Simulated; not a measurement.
An input:

```yaml
crystal:
  lattice:
    - [-1.8090915363, 2.2013223967, 1.6127586679]
    - [2.2013223967, -1.8090915363, 1.6127586679]
    - [3.6546326351, 3.6546326351, -0.8943871286]
  atoms:
    - { symbol: Zr, position: [0.0415916982, 0.9584083018, 0.0] }
    - { symbol: Zr, position: [0.7084083018, 0.2915916982, 0.5] }
hamiltonian:
  xc: pbe
  pseudopotentials:
    kind: paw
    paw:
      Zr: "pseudopotentials/Zr.paw"
basis:
  ecutwfc: 420
  fft_grid_basis: typed
kpoints:
  mp_grid: { grid: [13, 13, 7], shift: [0, 0, 0] }
magnetization:
  spin_polarized: false
scf:
  occupations: { method: fermi_dirac, width: 0.1 }
  lower_state_search: "off"
output:
  stress: true
```

Terminal output

```
Engine: dft, x86_64-unknown-linux-gnu
Pseudopotentials: kind: paw
Pseudopotential: Zr, paw, valence charge 12, recommended cutoff 420 eV (normal) 
Functional definition: PBE
  parameter kappa = 0.804
  parameter beta = 0.06672455060314922
  exchange = pbe_x(kappa = kappa, mu = beta*pi^2/3)
  correlation = pbe_c(beta = beta)
Crystal: 2 atoms, lattice volume = 48.682 Å³
Basis set: ecut = 420 eV, 965 PW (Γ)
Bands: 16, of which v1, the nominal top of the filled ones, is band 12 counted from 1 (11 counted from 0)
Symmetry: 4 space group operations
Space group: C2/c (ITA 15), of the structure as read, at distance tolerance 3.7e-5 Å
k-points: 322 of 1183
Non-local potential: Zr, projectors of the file, l = 0: 3, l = 1: 2, l = 2: 2, l = 3: 2
PAW form: soft (Blöchl's): semilocal exchange-correlation on the pseudo side does not see the compensation charge
PAW one-centre angular grid: Zr, 590 points (default); XC on 64 Gauss nodes
Initial density: superposition of atomic densities (neutral atoms: chi_scale 0, normalization atom), corrected by the library's trained network
Initial wavefunctions: pseudopotential atomic-orbital guess
Functional: x = pbe(κ = 0.804, μ = 0.2195149727645171), c = pbe(β = 0.06672455060314922)
SCF iter   1: F=—  HF=-8367.685848 eV  |F-HF|=—  |Δ(HF+E_count)|=         —  Δρ=3.05e-3  dr2=2.51e-3  ethr=1.77e-3  ⟨swp⟩=4.7  Hψ=21774  notcnv=0
SCF iter   2: F=—  HF=-8367.684570 eV  |F-HF|=—  |Δ(HF+E_count)|=   1.28e-3  Δρ=1.83e-3  dr2=1.01e-3  ethr=1.05e-5  ⟨swp⟩=2.8  Hψ=11075  notcnv=0
SCF iter   3: F=—  HF=-8367.684714 eV  |F-HF|=—  |Δ(HF+E_count)|=   1.44e-4  Δρ=3.29e-4  dr2=3.42e-5  ethr=4.19e-6  ⟨swp⟩=3.0  Hψ=9390  notcnv=0
SCF iter   4: F=—  HF=-8367.684706 eV  |F-HF|=—  |Δ(HF+E_count)|=   8.29e-6  Δρ=9.66e-5  dr2=4.35e-6  ethr=1.42e-7  ⟨swp⟩=2.8  Hψ=8931  notcnv=0
iter 5 did not close the SCF: its close was put off for the readings that it lacked (scf_convergence_deferred on its scf_iter line)
SCF iter   5: F=-8367.684705 eV  HF=-8367.684705 eV  |F-HF|=2.15e-8  |Δ(HF+E_count)|=   7.32e-7  Δρ=1.50e-5  dr2=9.04e-8  ethr=1.81e-8  ⟨swp⟩=2.4  Hψ=7860  notcnv=0
SCF iter   6: F=-8367.684705 eV  HF=-8367.684705 eV  |F-HF|=1.57e-9  |Δ(HF+E_count)|=  7.13e-10  Δρ=2.91e-6  dr2=3.84e-9  ethr=3.77e-10  ⟨swp⟩=2.2  Hψ=19535  notcnv=0
SCF 1 converged in 6 iterations: F = -8367.684705 eV  dr2 = 3.84e-9
SCF converged after 6 iterations
Free energy (F): -8367.684705 eV
Harris-Foulkes:  -8367.684705 eV  (|F-HF|=1.57e-9)
Internal energy: -8367.611668 eV  (E = F + TS)
E sigma→0 (E₀):  -8367.648187 eV
Entropy (-TS):   -0.073037 eV (-36.518 meV/atom)
Fermi energy:    13.272409 eV
--- Per-component energies (eV) ---
  E_band       = -211.703093
  E_kinetic    = 662.755717
  E_local      = -1295.246777  (includes V_loc(G=0)·N_el)
  E_nonlocal   = 160.771648
  E_hartree    = 400.483477
  E_xc         = -321.979448
  E_vxc        = -380.044306  (∫ρ·V_xc dr)
  E_paw        = -5908.070977  (= ΣΔE_a)
  E_vpaw       = -160.904739  (= ΣTr[D̂ρ^β])
  E_aug_tail   = 0.000048  (compensation charges beyond the density's cutoff)
  E_ewald      = -2066.325357
  E_smearing   = -0.073037  (= −TS)
  E_closure    = 0.000000  (closes the sum)
  Σ components = -8367.684705   (vs F -8367.684705, Δ=0.00e0)
--- Stress (GPa, compression-positive) ---
       -3.465850      -0.048789       0.034890
       -0.048789      -3.465850       0.034890
        0.034890       0.034890      -3.396304
  P = ⅓ Tr σ = -3.4427 GPa (-34.427 kbar)
```

Command:

```sh
dft run input.yaml --threads 1 --pin off --max-ram 3584MiB --backend cpu --events-out ev --progress --plain --runs-dir out
```

On 1 thread of Intel(R) Xeon(R) Platinum 8259CL CPU @ 2.50GHz (Skylake/Cascade Lake) (shared host) this took about 18 s of wall time and 18 s of CPU time.
